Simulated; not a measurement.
NaI in the rocksalt structure, relaxed with r2SCAN in a PAW code: the symmetry is Fm-3m (No. 225, cubic); a = 6.459 Å in the conventional setting, 33.69 Å³ an atom. Na is surrounded by 6 I at 3.23 Å; I is surrounded by 6 Na at 3.23 Å. The primitive cell holds 2 atoms in 67.38 Å³. Calculated for a static, non-magnetic cell.

Computed values: Without spin-orbit coupling PBE's valence top is a threefold level at Γ and the gap is 3.661 eV; with it the level splits into four states above two, Δ₀ = 1.081 eV apart. HSE06 (6×6×6) gives a least gap of 4.69 eV, direct. In PBE's bands the lowest conduction level rises by 0.130 eV from Γ to the point 0.0973 1/Å along Γ–X; the direct gap at Γ is 3.66 eV. r2SCAN's ε∞ is 3.16.

Task: What is the density?

Result: The cell holds 1 Na, 1 I: M = 1×22.990 + 1×126.904 = 149.89 u in V = 67.38 Å³. ρ = 1.66054 × M/V = 1.66054 × 149.89/67.38 = 3.694 g/cm³, for the static r2SCAN lattice.

Task: If the centre of gravity stays and the conduction band doesn't move, what gap follows with spin-orbit coupling?

Result: The fourfold level rises by Δ₀/3 = 0.360 eV and the twofold one falls by 2Δ₀/3, so E_g ≈ 3.661 − 0.360 = 3.301 eV. The PBE+SOC run gives 3.323 eV, +0.023 eV from the estimate.

Task: At what wavelength does absorption set in by HSE06, excitons left aside?

Result: λ = 1239.84 eV nm/E: 264 nm for the least gap. That lies in the ultraviolet, so by this gap the crystal is transparent to visible light.

Task: Estimate the electron mass at Γ from the rise of PBE's conduction level.

Result: A parabola gives m*/mₑ = (ħ²/2mₑ) k²/ΔE = 3.810 × 0.0973²/0.130 = 0.277. The band flattens away from Γ; with E(1 + E/E_g) = ħ²k²/2m* the mass at the edge is 0.277/(1 + 0.130/3.66) = 0.268 (1/E_g is only a rough value for the bending). It is PBE's mass, and a gap that is too small makes it too light.

Task: What refractive index and reflectivity at normal incidence follow, below the gap and above the phonons?

Result: n = √3.16 = 1.778; R = ((n − 1)/(n + 1))² = (0.778/2.778)² = 7.8 % a face.

Only the levels marked +SOC include spin-orbit coupling.

Time and hardware: 6 timed runs behind this (inputs of 2 atoms) took 2.3 to 60 s of wall time each (median 8 s), on 2 threads of Arm Neoverse V1. Of these: PBE band structure, 2.3 s; PBE relaxation, 2.9 s; r2SCAN relaxation, 7.3 s; HSE06 single point, 60 s. Launch command: `dft run input.yaml --threads 2 --pin off --max-ram 2211MiB --backend cpu --events-out ev --progress --plain --runs-dir out`. The times give a sense of scale, and aren't a controlled comparison. The hosts were shared, and the program was a development build.
